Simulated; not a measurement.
# Is this CsH structure a true minimum?

The structure comes from a generated guess, relaxed at this level; another structure or a mixture of phases may lie lower.

Theory: DFT PBE, scalar-relativistic, plane waves, PAW. Settings: cutoff 420 eV, Γ-centred mesh 6×6×2 on the computed 8-atom cell, Gaussian smearing of 0.02 eV; no spin polarisation.

The cell below (8 atoms, space group P6_3mc (No. 186)) is relaxed within its symmetry.

```yaml
crystal:
  lattice:
    - [4.99492, 0.00000, 0.00000]
    - [-2.49746, 4.32573, 0.00000]
    - [0.00000, 0.00000, 15.83474]
  atoms:
    - { symbol: Cs, position: [0.00000, 0.00000, 0.99703] }
    - { symbol: Cs, position: [0.33333, 0.66667, 0.24809] }
    - { symbol: Cs, position: [0.00000, 0.00000, 0.49703] }
    - { symbol: Cs, position: [0.66667, 0.33333, 0.74809] }
    - { symbol: H, position: [0.00000, 0.00000, 0.18963] }
    - { symbol: H, position: [0.33333, 0.66667, 0.43839] }
    - { symbol: H, position: [0.00000, 0.00000, 0.68963] }
    - { symbol: H, position: [0.66667, 0.33333, 0.93839] }
```

For the test it was strained at random (σ = 1.5 % a component), the atoms were moved at random (σ = 0.10 Å), and all was relaxed again on a coarse 3×3×1 mesh (in the run’s order of axes) with 0.10 eV smearing, with no symmetry imposed.

Question: What happens?

Answer: It returns, within 1 meV/atom of the unmoved cell on that mesh and with the same symmetry when read at 0.1 Å (P1 at 0.01 Å, so small strains and shifts remain). No instability shows in this cell; modes of other wave vectors, which need another repeat, aren't tested.

Wall times with 8 atoms in the input, where recorded: PBE single point, 5.1 s; PBE cell relaxation (2 runs), 67 s to 2.5 min each. They ran on one thread of Arm Neoverse N1. Launch command: `dft run input.yaml --threads 1 --pin off --max-ram 2560MiB --backend cpu --events-out ev --progress --plain --runs-dir out`. Each time covers all that its run computed. The hosts were shared, so the times are rough. The program was a development build.
